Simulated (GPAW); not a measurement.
The system is CsRe.

```
Cs Re
1.0
     0.00000    3.42230    3.42230
     3.42230    0.00000    3.42230
     3.42230    3.42230    0.00000
Cs Re
1 1
Direct
  0.25000 0.25000 0.25000
  0.50000 0.50000 0.50000
```

The cell was built by a generator and needn't be a form met in nature.

Program: GPAW 26.7.0. Alike in all runs: task band structure; no spin polarisation; cell as given; k mesh 7 × 7 × 7; cutoff (eV) 600; smearing fermi-dirac 0.05 eV.

Question: Order these runs on this cell by their pressure, lowest first.
A. level revPBE; potentials or basis the program's PAW data sets (release 1.2.1) made for this functional, pw
B. level PBEsol; potentials or basis PAW data sets generated in the run's folder for this functional, pw
C. level BLYP; potentials or basis PAW data sets generated in the run's folder for this functional, pw; eigensolver davidson

Answer: B (-3.2 GPa), A (-0.1 GPa), C (2.0 GPa).

Wall-clock times with 2 atoms in the input: revPBE band structure, 1.7 min; PBEsol band structure, 1.7 min; BLYP band structure, 1.9 min. They ran on one thread of Arm Neoverse V2. The times give a sense of scale, and aren't a controlled comparison. The hosts were shared with other jobs.
